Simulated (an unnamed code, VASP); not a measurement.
**Two plane-wave programs on ZrSi**

INCAR

```
ALGO = Normal ; EDIFF = 1E-6
ENCUT = 520 ; ISIF = 2
ISMEAR = 0 ; LASPH = T
LCHARG = T ; LELF = T
LREAL = F ; LVHAR = T
LWAVE = F ; NBANDS = 15
NELM = 100 ; PREC = Accurate
SIGMA = 0.05
```

The input KPOINTS:

```
k-points
0
Gamma
  6 6 6
```

POSCAR

```
ZrSi
1.0
    0.0000000000      2.9209304819      2.9209304819
    2.9209304819      0.0000000000      2.9209304819
    2.9209304819      2.9209304819      0.0000000000
Zr Si
1 1
Direct
    0.0000000000      0.0000000000      0.0000000000
    0.2500000000      0.2500000000      0.2500000000
```

Input for the unnamed code:

```yaml
crystal:
  lattice:
    - [0.0, 2.9209304819, 2.9209304819]
    - [2.9209304819, 0.0, 2.9209304819]
    - [2.9209304819, 2.9209304819, 0.0]
  atoms:
    - { symbol: Zr, position: [0.0, 0.0, 0.0] }
    - { symbol: Si, position: [0.25, 0.25, 0.25] }
basis:
  ecutwfc: 420
kpoints:
  mp_grid: { grid: [6, 6, 6] }
hamiltonian:
  xc: lda
scf:
  occupations: { method: gaussian, width: 0.05 }
output:
  forces: true
  stress: true
  eigenvalues: true
```

The cell comes from a database or a generator and needn't be the stable form of this composition.

Alike in both runs: task single point; functional LDA; k mesh 6 × 6 × 6; occupations gaussian, width 0.05 eV; no spin polarisation.

|  | VASP | unnamed code |
| --- | --- | --- |
| version | VASP 6.6.1 | unnamed code |
| potentials or method | VASP PAW LDA potentials, release 64 (Zr_sv, Si) | scalar-relativistic, plane waves, PAW |
| plane-wave cutoff (eV) | 520 | 420 |
| valence electrons in the cell | 16 | 16 |

```tsv
	VASP	unnamed code	unnamed code less VASP
gap on the k mesh at the Fermi level (eV)	none	none	-
pressure (GPa)	4.2	4.0	-0.14
```

A gap of «none» marks a metal or a gap that the smearing closes.

Run times:

|  | unnamed code | VASP |
| --- | --- | --- |
| wall time | 2 s | not given |
| run on | 1 thread | 1 core |
| processor | not recorded | Intel Xeon Platinum 8259CL (Skylake/Cascade Lake) |
| launch command | `dft run input.yaml --threads 1 --pin off --max-ram 1228MiB --backend cpu --events-out ev --progress --plain --runs-dir out` | `mpirun -np 1 vasp_std > vasp.out` |

Each run was timed once on a shared host, so it is rough. A time includes anything else that the run computed. The unnamed code was a development build. These times show the scale of the cost.
